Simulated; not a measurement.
The elements of this relaxed trial crystal are hidden behind letters.

```
lattice vectors (Å)
   3.9143    0.0000    0.0000
   0.0000    3.9143    0.0000
   0.0000    0.0000   13.0245
fractional positions
X 0.0000 0.0000 0.2450
X 0.0000 0.0000 0.7550
X 0.0000 0.0000 0.0000
X 0.5000 0.5000 0.3790
X 0.5000 0.5000 0.6210
Z 0.5000 0.5000 0.1416
Z 0.5000 0.5000 0.8584
Z 0.0000 0.0000 0.5000
```

Level of theory: DFT PBE, scalar-relativistic, plane waves, PAW. Settings of the last relaxation (8-atom cell): 420 eV, 8×8×4 k points, Gaussian smearing of 0.10 eV, no spin polarisation.

- Space group: P4/mmm (No. 123)
- Conventional cell: a = 3.914 Å, c = 13.024 Å
- Volume per atom: 24.94 Å³
- Density: 4.20 g/cm³
- Formation energy: −0.29 eV/atom
- Gap on the 8×8×4 mesh of the 8-atom cell: 0 eV (a metal)

Energies are uncorrected and count from the elements' standard states at the same level.

**Question.** X is an s-block element of period 3 and Z is a p-block element of period 5. Which elements are they?

**Answer.** X = Mg, Z = Te, so the formula is Mg5Te3. Density times volume gives a mean mass of 4.20 × 24.94/1.6605 = 63.1 u per atom, and this set has 63.0 u. Among the elements that the hints allow, noble gases aside, only these give it. Around Mg on a site of symmetry 4mm lie 4 Te at 3.08 Å, 5 Mg at 3.19–3.27 Å, 1 Te at 3.32 Å and 4 Mg at 3.91 Å; Mg on a site of symmetry 4/mmm is surrounded by 2 Mg at 3.19 Å, 8 Te at 3.33 Å and 4 Mg at 3.91 Å; Te on a site of symmetry 4mm is surrounded by 5 Mg at 3.08–3.09 Å, 4 Mg at 3.33 Å, 1 Te at 3.69 Å and 4 Te at 3.91 Å; 2 more sites not described.

These runs have no spin–orbit coupling, which can matter for Te. A structure relaxed within its symmetry needn't be a true minimum. Another cell of the same search, in R3m, lies 99 meV/atom lower, so this cell isn't the stable form at this level.

Timing: 3 of the runs behind this (PBE cell relaxation; inputs of 8 atoms) took 44 s to 4.5 min of wall time each, on one thread of Intel Xeon Platinum 8259CL (Skylake/Cascade Lake). Launch command: `dft run input.yaml --threads 1 --pin off --max-ram 2560MiB --backend cpu --events-out ev --progress --plain --runs-dir out`. The hosts were shared, so the times are rough. The program was a development build.
